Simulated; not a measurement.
## LaTlCl4 under compression: one row to predict

The cell was found from a structure generator's guess, not taken from experiment.

Level of theory: DFT PBE, scalar-relativistic, plane waves, PAW. Plane waves to 420 eV, a 6×6×4 mesh through Γ for the 6-atom cell and 0.02 eV Gaussian smearing; no spin polarisation.

```
La Tl Cl
1.0
     2.53621    1.46428    8.57549
    -2.53621    1.46428    8.57549
     0.00000   -2.92856    8.57549
La Tl Cl
1 1 4
Cartesian
  0.0000 0.0000 0.0000
  0.0000 0.0000 12.8632
  0.0000 0.0000 22.9507
  0.0000 0.0000 2.7758
  0.0000 0.0000 16.4580
  0.0000 0.0000 9.2685
```

The cell was set to several volumes, with shape and atoms relaxed at each where symmetry leaves them free. Pressure is positive in compression, and energies count from the lowest row.

```
row  V (Å³/atom)  P (GPa)  ΔE (meV/atom)  gap on mesh (eV)
  1       28.025     4.05           42.1              3.22
  2       28.981     2.74           22.1              3.29
  3       29.936        ?              ?                 ?
  4       30.892     0.75            2.2              3.40
  5       31.847     0.00            0.0              3.45
  6       32.802    -0.63            1.9              3.51
  7       33.758    -1.11            7.0              3.55
  8       35.032    -1.65           18.1              3.58
```

Question: Find B = −V·ΔP/ΔV from rows 4 and 6 and from rows 1 and 2, and from the two its slope B′ and its value B0 at zero pressure.

Answer: Rows 4 and 6 give −(30.892 + 32.802)/2 × (-0.63 − (0.75))/(32.802 − 30.892) = 23.0 GPa at a mean pressure of 0.06 GPa. Rows 1 and 2 give −(28.025 + 28.981)/2 × (2.74 − (4.05))/(28.981 − 28.025) = 39.1 GPa at a mean pressure of 3.40 GPa. So B′ = (39.1 − 23.0)/(3.40 − (0.06)) = 4.82 and B0 = 23.0 − 4.82 × (0.06) = 22.7 GPa. A third-order Birch–Murnaghan fit to all the energies gives B0 = 22.4 GPa and B′ = 5.4.

Question: Estimate the pressure and energy of row 3.

Answer: From row 5, V0 = 31.847 × (1 + (0.00)/22.7) = 31.847 Å³/atom. Murnaghan's form P = (B0/B′)·[(V0/V)^B′ − 1] gives (22.7/4.82) × [(31.847/29.936)^4.82 − 1] = 1.64 GPa; the computed pressure is 1.65 GPa, so the estimate is off by -0.01 GPa. The work of compression from row 4, with the mean of the two pressures, gives ΔE = 2.2 + (1.64 + 0.75)/2 × (30.892 − 29.936)/160.2 × 1000 = 9.3 meV/atom (1 eV/Å³ = 160.2 GPa); the computed value is 9.2 meV/atom.

Question: Fit the gap against pressure through the other rows and estimate it at the computed pressure of row 3.

Answer: Over the 7 rows the mean pressure is 0.5929 GPa and the mean gap is 3.429 eV. The sums of products of deviations are S_xx = 26.36 and S_xy = -1.682, so the slope is -1.682/26.36 = -0.06381 (r = -1.00, rms misfit 0.01 eV). At 1.65 GPa the line gives 3.429 + (-0.06381) × (1.65 − 0.5929) = 3.36 eV. The computed value is 3.35 eV, so the line is off by +0.01 eV, no more than the largest miss among the fitted rows (0.02 eV).

The end has C2/m (No. 12) at a tolerance of 0.01 Å; the cell shown is made exact in the group found at 0.02 Å. Spin–orbit coupling, which can matter for Tl, is left out. Kohn–Sham gaps at this level usually fall short of measured ones. The missing spin–orbit coupling can work the other way here. All volumes keep the k mesh of the relaxed cell. A later test with randomly moved atoms came back to the same energy, though modes that don't fit the test's cell weren't probed.

Wall time of the runs with 6 atoms in the input, where recorded: PBE fixed-volume relaxation (7 runs), 89 s to 2.7 min each; PBE cell relaxation (2 runs), 67 s to 3.1 min each. They ran on one thread of Intel Xeon at 2.7 GHz. Launch command: `dft run input.yaml --threads 1 --pin off --max-ram 2560MiB --backend cpu --events-out ev --progress --plain --runs-dir out`. This isn't a like-for-like benchmark. The hosts were shared with other jobs. The program was a development build.
